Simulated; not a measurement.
**What a change of settings does to a run on Rh**

The structure comes from a relaxation in the same program, started in the bcc type, and has space group Im-3m. Whether it is a known phase or the ground state wasn't checked.

First run: DFT, PBE, all-electron LAPW, Dirac equation with spin-orbit coupling.

Command: `dft run input.yaml --threads 1 --pin off --max-ram 2048MiB --backend cpu --events-out ev --progress --plain --runs-dir out` The run took 2.7 min on 1 thread of AMD EPYC 7R43 64-Core Processor (Zen 3) (shared host), peak memory 0.66 GiB.

```yaml
crystal:
  lattice:
    - [-1.5352276116, 1.5352276116, 1.5352276116]
    - [1.5352276116, -1.5352276116, 1.5352276116]
    - [1.5352276116, 1.5352276116, -1.5352276116]
  atoms:
    - { symbol: Rh, position: [0.0, 0.0, 0.0] }
kpoints:
  mp_grid: { grid: [16, 16, 16] }
  band_path:
    path:
      - [0.0, 0.0, 0.0]
      - [0.5, -0.5, 0.5]
      - [0.0, 0.0, 0.5]
      - [0.0, 0.0, 0.0]
      - [0.25, 0.25, 0.25]
      - [0.5, -0.5, 0.5]
      - [0.25, 0.25, 0.25]
      - [0.0, 0.0, 0.5]
    npoints: 5
scf:
  occupations: { method: fermi_dirac, width: 0.05 }
hamiltonian:
  xc: pbe
  pseudopotentials: { kind: all_electron, lapw: { basis_error: 0.0005 } }
output:
  forces: true
  stress: true
  eigenvalues: true
magnetization:
  noncollinear: true
  spin_orbit: true
```

Result: converged; pressure 0.21 GPa; 7 SCF iterations.

Spin polarisation is left out, and whether a magnetic state lies lower isn't shown here.

The input is then changed:

```diff
@@ -7,5 +7,5 @@
     - { symbol: Rh, position: [0.0, 0.0, 0.0] }
 kpoints:
-  mp_grid: { grid: [16, 16, 16] }
+  mp_grid: { grid: [11, 11, 11] }
   band_path:
     path:
@@ -21,4 +21,5 @@
 scf:
   occupations: { method: fermi_dirac, width: 0.05 }
+  lower_state_search: "off"
 hamiltonian:
   xc: pbe
```

Q: What does the second run give?

A: It converged; energy at zero smearing -4.9 meV/atom from the first run; pressure 0.14 GPa; 7 SCF iterations.

The results part of its log:

```
SCF 1 converged in 7 iterations: F = -130211.860368 eV  dr2 = 2.20e-8
NSCF: frozen V_eff on 36 k-points
SCF converged after 7 iterations
Magnetization: |M| = 0.0000 μB,  M = (+0.0000, +0.0000, +0.0000) μB
Absolute magnetization: 0.0000 μB (∫|m|)
  site 0: m = (+0.0000, +0.0000, +0.0000) μB, |m| = 0.0000 μB  (R = 1.33 Å)
Free energy (F): -130211.860368 eV
Harris-Foulkes:  -130211.860368 eV  (|F-HF|=1.76e-9)
Internal energy: -130211.838140 eV  (E = F + TS)
E sigma→0 (E₀):  -130211.849254 eV
Entropy (-TS):   -0.022228 eV (-22.228 meV/atom)
Fermi energy:    22.885379 eV
--- Per-component energies (eV) ---
  E_band       = -2804.104634
  E_kinetic    = 135745.373572
  E_xc         = -3781.695367
  E_electrostatic = -262175.516345  (all electrons and nuclei)
  E_smearing   = -0.022228  (= −TS)
  E_closure    = 0.000000  (closes the sum)
  Σ components = -130211.860368   (vs F -130211.860368, Δ=0.00e0)
  Basis errors (estimates in eV, not in F): energy 1.4e-4 per atom: plane waves 1.2e-4 (6.0e-5 summed), levels above the bands 2.9e-157, relativity 7.4e-8, radial functions 2.1e-5, core shells 4.5e-7; eigenvalues (radial functions only) 3.7e-7; not estimated: angular momenta, meshes, grids; target (lapw.basis_error) 5.0e-4; muffin-tin radii Rh 1.330 Å
--- Forces (eV/Å), atoms counted from 1 ---
  atom   1  Rh     0.00000000     0.00000000    -0.00000000
  max |Σ_I F_I| component: 2.37e-29 eV/Å
--- Stress (GPa, compression-positive) ---
        0.142608       0.000000      -0.000000
        0.000000       0.142608      -0.000000
       -0.000000      -0.000000       0.142608
  P = ⅓ Tr σ = 0.1426 GPa (1.426 kbar)
--- Band table (eV; the first three rows and the last of 56) ---
  k-point 0: bands = ["-276.4179", "-276.4179", "-276.4179", "-276.4179", "-271.5214", "-271.5214", "-271.5057", "-271.5057", "-271.5057", "-271.5057", "-55.5175", "-55.5175", "-25.7961", "-25.7961", "-21.8247", "-21.8247", "-21.8247", "-21.8247", "15.4597", "15.4597", "20.0348", "20.0348", "20.0348", "20.0348", "20.2873", "20.2873", "22.4752", "22.4752", "22.4752", "22.4752", "41.0708", "41.0708", "41.0714", "41.0714", "41.0714", "41.0714"]
  k-point 1: bands = ["-276.4179", "-276.4179", "-276.4179", "-276.4179", "-271.5214", "-271.5214", "-271.5057", "-271.5057", "-271.5057", "-271.5057", "-55.5098", "-55.5098", "-25.8152", "-25.8152", "-21.8659", "-21.8659", "-21.8331", "-21.8331", "15.7900", "15.7900", "19.9508", "19.9508", "20.0982", "20.0982", "20.4348", "20.4348", "22.3221", "22.3221", "22.4862", "22.4862", "41.1473", "41.1473", "41.1748", "41.1748", "41.5344", "41.5344"]
  k-point 2: bands = ["-276.4179", "-276.4179", "-276.4179", "-276.4179", "-271.5214", "-271.5214", "-271.5057", "-271.5057", "-271.5057", "-271.5057", "-55.4888", "-55.4888", "-25.8672", "-25.8672", "-21.9746", "-21.9746", "-21.8551", "-21.8551", "16.6530", "16.6530", "19.6470", "19.6470", "20.0964", "20.0964", "21.1428", "21.1428", "22.0941", "22.0941", "22.5303", "22.5303", "40.4968", "40.4968", "40.9160", "40.9160", "42.8206", "42.8206"]
  k-point 55: bands = ["-276.4179", "-276.4179", "-276.4179", "-276.4179", "-271.5214", "-271.5214", "-271.5057", "-271.5057", "-271.5057", "-271.5057", "-55.3478", "-55.3478", "-26.1747", "-26.1747", "-22.3115", "-22.3115", "-22.3055", "-22.3055", "17.4324", "17.4324", "17.4688", "17.4688", "23.5689", "23.5689", "23.6612", "23.6612", "23.9510", "23.9510", "31.3400", "31.3400", "32.4710", "32.4710", "32.8896", "32.8896", "41.3600", "41.3600"]
```
